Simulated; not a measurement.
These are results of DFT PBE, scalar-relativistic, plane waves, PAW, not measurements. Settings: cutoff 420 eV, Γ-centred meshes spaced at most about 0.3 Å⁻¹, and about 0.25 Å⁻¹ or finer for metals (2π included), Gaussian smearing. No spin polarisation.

Each guess is relaxed in cell and atoms at zero pressure, on a coarse mesh first where it starts far from rest and then on a converged one. The steps can't lower the symmetry of the start, but it can rise. Energies are static (0 K, no zero-point motion).

Two unrelaxed guesses for Rb5Yb:

A.

Space group F-43m (No. 216). a = 10.073 Å, b = 10.073 Å, c = 10.073 Å, α = 90.00°, β = 90.00°, γ = 90.00°
```
atom  site  symmetry       x       y       z
  Rb   16e       .3m  0.1057  0.3943  0.1057
  Rb    4d      -43m  0.2500  0.2500  0.7500
  Yb    4a      -43m  0.0000  0.0000  0.0000
```

B.

Space group P-62m (No. 189). a = 7.047 Å, b = 7.047 Å, c = 6.367 Å, α = 90.00°, β = 90.00°, γ = 120.00°
```tsv
atom	site	symmetry	x	y	z
Rb	3f	m2m	0.6605	0.0000	0.0000
Rb	2d	-6..	0.3333	0.6667	0.5000
Yb	1b	-62m	0.0000	0.0000	0.5000
```

Problem. Do they relax into the same structure? If not, which is lower?

Solution. No. B ends lower, by 57 meV/atom. A: F-43m at 42.6 Å³/atom → F-43m at 82.5 Å³/atom; B: P-62m at 45.6 Å³/atom → P-62m at 80.1 Å³/atom. Counting all near atoms (those within 1.25 times the shortest distance at each site; a plus sign parts nearer from farther groups; a slash parts the counts of unlike sites), the end of A has Rb 6+6/16, Yb 16 and the end of B has Rb 12, Yb 12. End of A. Conventional cell: a = 12.556 Å. Rb on a site of symmetry 3m has 6 Rb at 4.41–4.47 Å, 3 Yb at 5.20 Å and 3 Rb at 5.21 Å; around Rb on a site of symmetry -43m lie 12 Rb at 5.21 Å and 4 Yb at 5.44 Å; around Yb lie 16 Rb at 5.20–5.44 Å. End of B. Conventional cell: a = 8.390 Å, c = 7.881 Å. Rb on a site of symmetry m2m has 10 Rb at 4.64–4.95 Å and 2 Yb at 4.76 Å; around Rb on a site of symmetry -6 lie 9 Rb at 4.84–4.87 Å and 3 Yb at 4.84 Å; Yb is surrounded by 12 Rb at 4.76–4.84 Å.

Ends held by symmetry can be saddle points. Even the lowest of the cells shown lies +0.14 eV/atom against the elements. The 4f shell of Yb is treated without a Hubbard U.

Some structure types and database cells were kept out of the candidates from the start, so a known form may be missing.
